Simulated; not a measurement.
**A B vacancy in zincblende BAs, 63 atoms, charge −2**

Method: DFT, PBEsol, PAW, plane waves.

Command:

```sh
dft run in.yaml --threads 8 --pin off --max-ram 118750MiB --runs-dir r --events-out ev --progress --plain --backend cuda --devices 0,
```

The input less its lattice and atoms (starting moments on atoms near the defect: 1 μB in all):

```yaml
crystal:
  symmetry: { detect: false }
kpoints:
  mp_grid: { grid: [1, 1, 1], shift: [0.25, 0.25, 0.25] }
hamiltonian:
  xc: pbesol
total_charge: -2
magnetization:
  spin_polarized: true
scf:
  occupations: { method: fermi_dirac, width: 0.01 }
relax:
  f_tol: 0.03
  max_steps: 80
  escape_saddle: false
  adjacent_minimum: "off"
output:
  forces: true
  eigenvalues: true
  populations: true
  charged_corrections: { epsilon: 9.8 }
```

Start:

```
B As
1.0
     9.53576    0.00000    0.00000
     0.00000    9.53576    0.00000
     0.00000    0.00000    9.53576
B As
31 32
Direct
  0.00099 0.00254 0.00055
  0.99646 0.99806 0.49838
  0.99940 0.49682 0.99936
  0.99705 0.50229 0.50075
  0.50421 0.99953 0.99672
  0.50305 0.00075 0.50354
  0.49736 0.49841 0.99916
  0.24606 0.24957 0.00174
  0.24962 0.25056 0.49829
  0.24721 0.75391 0.00258
  0.24911 0.75000 0.50229
  0.75008 0.25074 0.99716
  0.75060 0.24776 0.49983
  0.74864 0.75247 0.00312
  0.74943 0.74887 0.49825
  0.25162 0.00078 0.24782
  0.24704 0.00075 0.74970
  0.24879 0.50245 0.24858
  0.24859 0.49685 0.74690
  0.75179 0.00277 0.25016
  0.75180 0.99784 0.74603
  0.75098 0.50050 0.24941
  0.75308 0.50024 0.74878
  0.99928 0.25003 0.25220
  0.99923 0.25089 0.74875
  0.99653 0.74809 0.24999
  0.00148 0.75150 0.75179
  0.49598 0.24941 0.25044
  0.50295 0.24982 0.74962
  0.49943 0.74672 0.24972
  0.49964 0.75004 0.74758
  0.13033 0.12308 0.12498
  0.12181 0.12501 0.62342
  0.12468 0.62536 0.12418
  0.12473 0.62687 0.62574
  0.62699 0.12445 0.12614
  0.62193 0.12539 0.62550
  0.62185 0.62482 0.12734
  0.62378 0.62537 0.62948
  0.37857 0.37548 0.12225
  0.37128 0.37605 0.62645
  0.37192 0.87176 0.12489
  0.37375 0.87391 0.61948
  0.87761 0.37273 0.12508
  0.87516 0.37374 0.62768
  0.87946 0.87358 0.12381
  0.87715 0.87656 0.62504
  0.37641 0.12675 0.37488
  0.37707 0.12425 0.87462
  0.37617 0.62163 0.37504
  0.37515 0.62651 0.87420
  0.87425 0.12226 0.37506
  0.87535 0.12678 0.87414
  0.87422 0.62893 0.37511
  0.87247 0.62426 0.87358
  0.12927 0.37497 0.37186
  0.12722 0.37735 0.87278
  0.12456 0.87248 0.37496
  0.12436 0.87807 0.87596
  0.62648 0.37184 0.37806
  0.62465 0.37421 0.87017
  0.62312 0.87588 0.37948
  0.63013 0.87600 0.87898
```

Steps:

```tsv
step	energy less the first (eV)	largest force component (eV/Å)
start	0.000	1.361
1	-0.899	0.509
2	-1.028	0.246
3	-1.046	0.106
4	-1.054	0.036
5	-1.055	0.024
```

A structure on the way, about -0.90 eV from the start:

```xyz
63
Lattice="9.5358 0.0000 0.0000 0.0000 9.5358 0.0000 0.0000 0.0000 9.5358" Properties=species:S:1:pos:R:3 pbc="T T T"
B     0.0083    9.5320    9.5350
B     9.5207    9.5288    4.7720
B     0.0042    4.7654    9.5304
B     9.5262    4.7908    4.7694
B     4.7924    9.5325    9.5171
B     4.7778    9.5308    4.7723
B     4.7560    4.7620    0.0010
B     2.3902    2.3836    0.0055
B     2.3992    2.4103    4.7760
B     2.3836    7.1600    0.0177
B     2.3958    7.1480    4.7600
B     7.1465    2.3877    9.5330
B     7.1327    2.3886    4.7400
B     7.1327    7.1613    9.5284
B     7.1233    7.1232    4.7879
B     2.3976    0.0063    2.3718
B     2.3802    0.0018    7.1361
B     2.3935    4.8071    2.4007
B     2.3893    4.7258    7.1312
B     7.1514    0.0266    2.3949
B     7.1573    9.5198    7.1401
B     7.1397    4.7470    2.3954
B     7.1336    4.8004    7.1219
B     9.5333    2.3978    2.3971
B     9.5255    2.4004    7.1283
B     9.5171    7.1387    2.3928
B     9.5322    7.1493    7.1513
B     4.7865    2.4053    2.4050
B     4.7726    2.3987    7.1350
B     4.7367    7.1105    2.4022
B     4.8143    7.0991    7.1123
As    1.2130    1.1966    1.1911
As    1.1872    1.2031    5.9400
As    1.1911    5.9504    1.1975
As    1.2109    5.9664    5.9640
As    5.9496    1.1912    1.1993
As    5.9467    1.1931    5.9553
As    5.9525    5.9612    1.2168
As    5.8665    5.8524    5.8617
As    3.5954    3.5896    1.2072
As    3.6189    3.6416    5.9096
As    3.5837    8.3318    1.1894
As    3.5882    8.3135    5.9504
As    8.3576    3.5857    1.1879
As    8.3232    3.5907    5.9563
As    8.3424    8.3348    1.1971
As    8.3400    8.3464    5.9458
As    3.5888    1.2226    3.5716
As    3.5992    1.1850    8.3333
As    3.6354    5.8771    3.6532
As    3.5838    5.9620    8.3255
As    8.3482    1.1861    3.5891
As    8.3488    1.2069    8.3424
As    8.3161    5.9720    3.5821
As    8.3260    5.9350    8.3338
As    1.2141    3.5930    3.5724
As    1.1981    3.5827    8.3417
As    1.1894    8.3433    3.5840
As    1.1999    8.3433    8.3366
As    5.9064    3.6405    3.6611
As    5.9616    3.5798    8.3205
As    5.9573    8.3281    3.5896
As    5.9516    8.3413    8.3442
```

End:

```xyz
63
Lattice="9.5358 0.0000 0.0000 0.0000 9.5358 0.0000 0.0000 0.0000 9.5358" Properties=species:S:1:pos:R:3 pbc="T T T"
B     0.0016    0.0002    9.5339
B     9.5345    9.5291    4.7676
B     0.0013    4.7748    9.5264
B     9.5314    4.7659    4.7657
B     4.7837    9.5344    9.5304
B     4.7665    9.5335    4.7662
B     4.7674    4.7679    9.5335
B     2.3997    2.3985    0.0005
B     2.3889    2.3920    4.7790
B     2.3884    7.1451    0.0009
B     2.3710    7.1576    4.7494
B     7.1480    2.3860    9.5304
B     7.1642    2.3742    4.7280
B     7.1427    7.1425    9.5331
B     7.1337    7.1299    4.7977
B     2.3932    0.0020    2.3896
B     2.3886    0.0041    7.1441
B     2.3929    4.7941    2.3989
B     2.3888    4.7664    7.1340
B     7.1488    9.5308    2.3835
B     7.1457    9.5303    7.1455
B     7.1506    4.7329    2.3913
B     7.1341    4.7991    7.1254
B     0.0042    2.3825    2.3807
B     0.0026    2.3888    7.1437
B     9.5349    7.1459    2.3860
B     9.5225    7.1517    7.1511
B     4.8139    2.3962    2.3986
B     4.7677    2.4116    7.1166
B     4.7564    7.1234    2.4140
B     4.7991    7.1377    7.1320
As    1.2031    1.1967    1.1913
As    1.1920    1.1928    5.9509
As    1.1943    5.9521    1.1948
As    1.1857    5.9691    5.9593
As    5.9547    1.1948    1.1942
As    5.9681    1.2021    5.9462
As    5.9596    5.9470    1.2120
As    5.8719    5.8777    5.8716
As    3.5935    3.5855    1.2163
As    3.5901    3.6307    5.9018
As    3.5833    8.3370    1.2018
As    3.5807    8.3351    5.9601
As    8.3480    3.5803    1.1897
As    8.3304    3.5773    5.9539
As    8.3395    8.3375    1.1913
As    8.3346    8.3377    5.9486
As    3.5910    1.2085    3.5767
As    3.5833    1.2033    8.3357
As    3.5883    5.9112    3.6652
As    3.5866    5.9650    8.3322
As    8.3537    1.1842    3.5788
As    8.3411    1.1932    8.3380
As    8.3288    5.9556    3.5797
As    8.3325    5.9488    8.3356
As    1.1981    3.5807    3.5748
As    1.1968    3.5833    8.3414
As    1.1877    8.3506    3.5803
As    1.1940    8.3421    8.3417
As    5.9169    3.6249    3.6576
As    5.9643    3.5894    8.3285
As    5.9619    8.3292    3.5859
As    5.9494    8.3340    8.3345
```

Self-consistency was reached.

Time: 10 s of wall time on one NVIDIA GB300 with 8 processor threads, on a host shared with other runs; peak host memory 1.9 GiB.

(1) How much energy did the relaxation gain, and which atom moved most?

The moment started at 1 μB and ended at 1.0 μB; no other spin state is shown. The one k point has no symmetry partners, which can distort the end along one axis.

## Answers

(1) 1.05 eV in 5 steps, from a start with small random displacements; atom 39 (As) moved 0.17 Å, the median atom 0.04 Å (drift of the whole cell removed).
